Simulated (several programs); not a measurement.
**NaCl (honeycomb monolayer) from semi-empirical methods to plane-wave DFT**

NaCl (honeycomb monolayer), relaxed with r2SCAN in the unnamed code, was computed with several methods. The sheet's in-plane cell has a = 4.511 Å, b = 4.511 Å (γ = 120.0°), and its outermost atoms lie 0.00 Å apart along the normal. Around Na lie 3 Cl at 2.60 Å; around Cl lie 3 Na at 2.60 Å. Computed, not measured; no magnetism was allowed, and whether the structure is a known phase isn't checked.

```cif
data_structure
_symmetry_space_group_name_H-M 'P 1'
_symmetry_Int_Tables_number 1
_cell_length_a 4.5107
_cell_length_b 4.5107
_cell_length_c 24.6000
_cell_angle_alpha 90.000
_cell_angle_beta 90.000
_cell_angle_gamma 120.000
_cell_volume 433.47
loop_
_atom_site_label
_atom_site_type_symbol
_atom_site_fract_x
_atom_site_fract_y
_atom_site_fract_z
_atom_site_occupancy
Na1 Na 0.33333 0.66667 0.33333 1
Cl1 Cl 0.66667 0.33333 0.33334 1
```
The sheet repeats along a and b alone.

Gaps and times are for a single point on this cell. Times are rough, from shared hosts (AMD EPYC 7R13 Processor; Arm Neoverse V1; NVIDIA H100 80GB HBM3), and each method has its own mesh and cell size. PM6 (MOPAC), PM7 (MOPAC), GFN1-xTB (tblite), GFN2-xTB (tblite) treat a cluster of cells at its zone centre, which samples few k points: where these miss a band edge, the gap comes out too large for that reason alone. Gaps from k meshes are read at a limited set of points (mesh, symmetry points, PBE's band edges), so each method's own least gap may be somewhat smaller. Force fields have no electrons; where one was fitted to this phase, its volume and modulus reflect the fit. xTB and the PM methods were fitted mostly to molecules, and can miss a solid's gap by electronvolts. Minimal bases can be far off for gaps. Times of the plane-wave ladder aren't listed, since it ran on unlike processors and cards. d marks a direct gap, i an indirect one (no mark: not told apart), a dash a value that wasn't computed or didn't pass its checks.

```json
{"method": "ffield.eim (LAMMPS)", "kind": "force field", "gap (eV)": "–", "atoms computed": "2", "processor time": "–"}
{"method": "PM7 (MOPAC)", "kind": "semi-empirical", "gap (eV)": "14.72", "atoms computed": "cluster", "processor time": "–"}
{"method": "PM6 (MOPAC)", "kind": "semi-empirical", "gap (eV)": "10.89", "atoms computed": "cluster", "processor time": "–"}
{"method": "GFN1-xTB (tblite)", "kind": "tight binding", "gap (eV)": "5.14", "atoms computed": "cluster", "processor time": "–"}
{"method": "GFN2-xTB (tblite)", "kind": "tight binding", "gap (eV)": "3.32", "atoms computed": "cluster", "processor time": "–"}
{"method": "light PBE (260 eV and a coarse mesh)", "kind": "light plane-wave", "gap (eV)": "5.07 i", "atoms computed": "2", "processor time": "1.7 s"}
{"method": "LDA", "kind": "semilocal", "gap (eV)": "4.97 i", "atoms computed": "2", "processor time": "–"}
{"method": "PBE", "kind": "semilocal", "gap (eV)": "5.08 i", "atoms computed": "2", "processor time": "–"}
{"method": "PBE/single zeta (GPAW)", "kind": "small basis", "gap (eV)": "4.72 i", "atoms computed": "2", "processor time": "–"}
{"method": "r2SCAN", "kind": "semilocal", "gap (eV)": "5.92 i", "atoms computed": "2", "processor time": "–"}
{"method": "Hartree-Fock", "kind": "exact exchange", "gap (eV)": "11.51 i", "atoms computed": "2", "processor time": "–"}
{"method": "r2SCANh", "kind": "hybrid", "gap (eV)": "6.58 i", "atoms computed": "2", "processor time": "–"}
{"method": "PBE0", "kind": "hybrid", "gap (eV)": "7.05 i", "atoms computed": "2", "processor time": "–"}
{"method": "HSE06", "kind": "hybrid", "gap (eV)": "6.33 i", "atoms computed": "2", "processor time": "–"}
```

Against HSE06 (6.33 eV) and with closed or daggered gaps left aside, the nearest gap at the points sampled is that of r2SCANh (+0.25 eV) and the farthest that of PM7 (MOPAC) (+8.39 eV). HSE06 is only a yardstick of convenience: for gaps this wide it usually falls short of measured ones, so a larger value can be the better one.

Runs without a result: GLLB-SC (GPAW) (single point).
